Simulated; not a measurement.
B4Sb3P, ordered on the zincblende lattice (R3m) with 8 atoms a cell, relaxed with r2SCAN. Space group R3m (No. 160), trigonal; conventional cell a = 3.598 Å, c = 35.252 Å, 16.47 Å³ an atom. P has 4 B at 1.94–2.16 Å; Sb has 4 B at 2.22–2.29 Å; Sb has 4 B at 2.22–2.26 Å; Sb has 4 B at 2.23–2.26 Å; B has 3 P at 2.16 Å and 1 Sb at 2.29 Å; B has 4 Sb at 2.22–2.26 Å; B has 1 P at 1.94 Å and 3 Sb at 2.23 Å.

```
CELL_PARAMETERS angstrom
1.79914 1.03873 11.75064
-1.79914 1.03873 11.75064
0.00000 -2.07747 11.75064
ATOMIC_POSITIONS crystal
P 0.99825 0.99825 0.99825
Sb 0.74700 0.74700 0.74700
Sb 0.50032 0.50032 0.50032
Sb 0.25355 0.25355 0.25355
B 0.68214 0.68214 0.68214
B 0.43612 0.43612 0.43612
B 0.18947 0.18947 0.18947
B 0.94316 0.94316 0.94316
```

3 runs of a PAW code on this cell differ in the functional (and in the settings that go with it). Levels are in eV from each run's valence top; v1 is the last filled band, c1 the first empty one.

Run A, mean stress -1.6 GPa (compression positive):

| point | v5 | v3 | v1 | c1 | c2 | c3 |
| --- | --- | --- | --- | --- | --- | --- |
| Γ | -0.98 | -0.47 | 0.00 | 2.08 | 3.96 | 3.96 |
| T | -1.48 | -0.58 | -0.30 | 2.06 | 3.99 | 4.19 |
| H₂ | -5.71 | -3.87 | -3.29 | 3.22 | 3.36 | 4.35 |
| L | -3.82 | -3.26 | -2.29 | 1.91 | 2.55 | 3.58 |

Run B, mean stress -1.4 GPa (compression positive):

| point | v5 | v3 | v1 | c1 | c2 | c3 |
| --- | --- | --- | --- | --- | --- | --- |
| Γ | -0.96 | -0.47 | 0.00 | 1.42 | 3.30 | 3.30 |
| T | -1.45 | -0.57 | -0.29 | 1.41 | 3.32 | 3.52 |
| H₂ | -5.62 | -3.81 | -3.24 | 2.55 | 2.69 | 3.67 |
| L | -3.76 | -3.21 | -2.26 | 1.24 | 1.88 | 2.90 |

Run C, mean stress 0.0 GPa (compression positive):

| point | v5 | v3 | v1 | c1 | c2 | c3 |
| --- | --- | --- | --- | --- | --- | --- |
| Γ | -0.95 | -0.45 | 0.00 | 0.89 | 2.71 | 2.71 |
| T | -1.41 | -0.56 | -0.31 | 0.88 | 2.81 | 2.92 |
| H₂ | -5.38 | -3.69 | -3.13 | 2.12 | 2.25 | 3.22 |
| L | -3.62 | -3.12 | -2.19 | 0.78 | 1.49 | 2.45 |

**Question.** Match the runs to r2SCAN, HSE06, PBE0.

**Answer.** A is PBE0, B is HSE06, C is r2SCAN. In order of the gap: r2SCAN 0.65, HSE06 1.08, PBE0 1.73 eV. The stress vanishes for r2SCAN, which relaxed the cell.

No spin polarisation and no zero-point or thermal motion; the cell was built from a prototype and may be hypothetical.

Spin-orbit coupling is left out, which matters wherever the heavy atoms make up the band edges.

The program warns that its thresholds are loose for a hybrid's stress.

Wall time of the runs with 8 atoms in the input: PBE band structure, 19 s; r2SCAN single point, 21 s; PBE relaxation, 58 s; r2SCAN relaxation, 77 s; HSE06 single point, 9.5 min; PBE0 single point, 10 min. They ran on 4 threads of Arm Neoverse V1. Launch command: `dft run input.yaml --threads 4 --pin off --max-ram 6451MiB --backend cpu --events-out ev --progress --plain --runs-dir out`. Each time covers all that its run computed. The hosts were shared with other jobs. The program was a development build.
